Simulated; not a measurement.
**KF: a single-point run**

The task is a single-point run on KF. The structure is shown as the input types it. The cell is built on a prototype (zincblende) and needn't be the phase found in nature.

Program: an electronic-structure code. Level of theory: density functional or hybrid calculation with the settings of its input, plane waves (as first typed). These are calculated values, not measurements.

4 further runs of the same task are left out: 2 for a known fault of the program, 2 that didn't finish.

### 1 The system as given

It takes space group F-43m (No. 216, cubic). Conventional cell: a = 5.871 Å, b = 5.871 Å, c = 5.871 Å, α = 90.00°, β = 90.00°, γ = 90.00°. K (site symmetry -43m) is surrounded by 4 F at 2.54 Å. F (site symmetry -43m) has 4 K at 2.54 Å as nearest neighbours.

As a file:

```cif
data_structure
_symmetry_space_group_name_H-M 'P 1'
_symmetry_Int_Tables_number 1
_cell_length_a 4.1513
_cell_length_b 4.1513
_cell_length_c 4.1513
_cell_angle_alpha 60.000
_cell_angle_beta 60.000
_cell_angle_gamma 60.000
_cell_volume 50.59
loop_
_atom_site_label
_atom_site_type_symbol
_atom_site_fract_x
_atom_site_fract_y
_atom_site_fract_z
_atom_site_occupancy
K1 K 0.00000 0.00000 0.00000 1
F1 F 0.25000 0.25000 0.25000 1
```

### 2 Running it

Contents of input.yaml:

```yaml
crystal:
  lattice:
    - [0.0, 2.935401429, 2.935401429]
    - [2.935401429, 0.0, 2.935401429]
    - [2.935401429, 2.935401429, 0.0]
  atoms:
    - { symbol: K, position: [0.0, 0.0, 0.0] }
    - { symbol: F, position: [0.25, 0.25, 0.25] }
kpoints:
  mp_grid: { grid: [6, 6, 6] }
hamiltonian:
  xc: pbesol
scf:
  occupations: { method: cold, width: 4 }
  n_extra_bands: 4
output:
  forces: true
  stress: true
  eigenvalues: true
```

Run with:

```
dft run input.yaml --threads 4 --pin off --max-ram 3686MiB --backend cpu --events-out ev --progress --plain --runs-dir out
```

What happens when this is run?

The program finished normally. Convergence says nothing about whether the input makes sense.

In the input, scf.occupations.method is cold; scf.occupations.width is 4. A smearing this wide moves electrons out of filled levels into empty ones.

To check: delete scf.occupations.width (the default then holds) and set scf.occupations.method to fixed.

Timing: of two timed runs behind this (inputs of 2 atoms), the shorter needed 0.99 s of wall time and the longer 1.1 s, on 4 threads (processor not recorded). For example: PBEsol single point, 1.1 s. The program was a development build.
